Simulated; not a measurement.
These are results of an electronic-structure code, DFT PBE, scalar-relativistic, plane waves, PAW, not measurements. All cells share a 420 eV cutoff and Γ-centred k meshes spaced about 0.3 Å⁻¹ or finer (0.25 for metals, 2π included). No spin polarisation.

All energies are static (0 K, no zero-point motion).

Two relaxed structures of RbTlS:

A.

```xyz
6
Lattice="4.4430 0.0000 0.0000 -2.2215 3.8478 0.0000 0.0000 0.0000 12.8026" Properties=species:S:1:pos:R:3 pbc="T T T"
Rb    0.0000    0.0000    2.9305
Rb    0.0000    0.0000    9.3318
Tl    0.0000    2.5652    5.9849
Tl    2.2215    1.2826   12.3862
S     0.0000    2.5652    0.9938
S     2.2215    1.2826    7.3951
```

B.

```xyz
3
Lattice="4.4512 0.0000 0.0000 -2.2256 3.8548 0.0000 0.0000 0.0000 6.3591" Properties=species:S:1:pos:R:3 pbc="T T T"
Rb    0.0000    0.0000    2.4810
Tl    2.2256    1.2849    5.8188
S     0.0000    2.5699    4.4184
```

Question: Which is lower in energy, and by how much?

Answer: B is lower, by 3 meV/atom. A has space group P6_3mc (No. 186), 36.5 Å³/atom and a gap of 1.50 eV on its mesh; B has space group P3m1 (No. 156), 36.4 Å³/atom and a gap of 1.54 eV. In A, around Rb lie 3 S at 3.21 Å, 6 Tl at 3.99–4.22 Å and 6 Rb at 4.44 Å; around Tl lie 3 S at 2.93 Å, 6 Rb at 3.99–4.22 Å and 6 Tl at 4.44 Å; S has 3 Tl at 2.93 Å and 3 Rb at 3.21 Å. In B, Rb has 3 S at 3.22 Å, 3 Tl at 3.97 Å, 3 Tl at 4.21 Å and 6 Rb at 4.45 Å; around Tl lie 3 S at 2.93 Å, 3 Rb at 3.97 Å, 3 Rb at 4.21 Å and 6 Tl at 4.45 Å; S has 3 Tl at 2.93 Å and 3 Rb at 3.22 Å. Both come from trial cells of a structure search.

These runs have no spin–orbit coupling, which can matter for Tl. Kohn–Sham gaps at this level usually fall short of measured ones. The missing spin–orbit coupling can work the other way here. With atoms moved at random, A came back. B had no clear such test and can be a saddle point.

Of two of the runs behind this (PBE cell relaxation; inputs of 3 to 6 atoms), the shorter needed 9.9 s of wall time and the longer 79 s, on one thread of Intel Xeon Platinum 8259CL (Skylake/Cascade Lake). Launch command: `dft run input.yaml --threads 1 --pin off --max-ram 2560MiB --backend cpu --events-out ev --progress --plain --runs-dir out`. The hosts were shared, so the times are rough. The program was a development build.
